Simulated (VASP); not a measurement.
AlGaN2:

```
Al Ga N
1.0
     5.58313    0.00000    0.00000
     0.00000    6.44207    0.00000
     0.00000    0.00000    5.20478
Al Ga N
4 4 8
Direct
  0.08300 0.12500 0.00000
  0.58300 0.37500 0.00000
  0.41700 0.62500 0.50000
  0.91700 0.87500 0.50000
  0.08300 0.62500 0.00000
  0.91700 0.37500 0.50000
  0.41700 0.12500 0.50000
  0.58300 0.87500 0.00000
  0.41000 0.13000 0.88500
  0.92500 0.88000 0.87500
  0.91000 0.37000 0.88500
  0.42500 0.62000 0.87500
  0.09000 0.63000 0.38500
  0.57500 0.38000 0.37500
  0.59000 0.87000 0.38500
  0.07500 0.12000 0.37500
```

The cell was built by a generator and needn't be a form met in nature.

| Property | Result |
| --- | --- |
| Program | VASP 6.6.1 |
| Task | relaxation of cell and atoms |
| Functional | PBE |
| Potentials or basis | VASP PAW PBE potentials, release 64 (Al, Ga_d, N) |
| Cutoff | 520 eV |
| k mesh | 3 × 2 × 3 |
| Occupations | gaussian, width 0.15 eV |
| Spin | no spin polarisation |

At the start: pressure -7.1 GPa; volume 11.70 Å³/atom.

**Question.** Where does the relaxation end?

**Answer.** Over 5 steps the energy falls by 14.4 meV/atom and the volume is 11.19 Å³/atom (-4.3 %); space group Pna2_1 (No. 33, to 0.05 Å).

Step by step:
```
step  energy change (eV)  largest force (eV/Å)  pressure (GPa)  volume (Å³)
   1              0.0000                0.4100           -7.10       187.20
   2             -0.1251                0.0734            6.22       173.50
   3             -0.2240                0.1791            0.47       178.67
   4             -0.2240                0.1852           -0.18       178.84
   5             -0.2301                0.0545           -0.01       179.08
```

Final structure:
```xyz
16
Lattice="5.4896 0.0000 0.0000 0.0000 6.3502 0.0000 0.0000 0.0000 5.1369" Properties=species:S:1:pos:R:3 pbc="T T T"
Al    0.4493    0.7959    0.0039
Al    3.1941    2.3792    0.0039
Al    2.2955    3.9710    2.5723
Al    5.0403    5.5544    2.5723
Ga    0.4666    3.9655    0.0026
Ga    5.0231    2.3848    2.5711
Ga    2.2782    0.7903    2.5711
Ga    3.2114    5.5599    0.0026
N     2.2577    0.8328    4.5532
N     5.0659    5.5941    4.4813
N     5.0026    2.3423    4.5532
N     2.3211    3.9313    4.4813
N     0.4871    4.0079    1.9848
N     3.1686    2.4189    1.9128
N     3.2319    5.5175    1.9848
N     0.4237    0.7562    1.9128
```

Caveat: the k mesh is coarse (spacing up to 0.49 Å⁻¹), so the values aren't converged.

The PBE cell relaxation behind this (16 atoms in its input) took 23 s of wall time on 4 MPI ranks of Intel Xeon 6975P-C (Granite Rapids). Launch command: `mpirun -np 4 vasp_std > vasp.out`. The host was shared with other jobs.
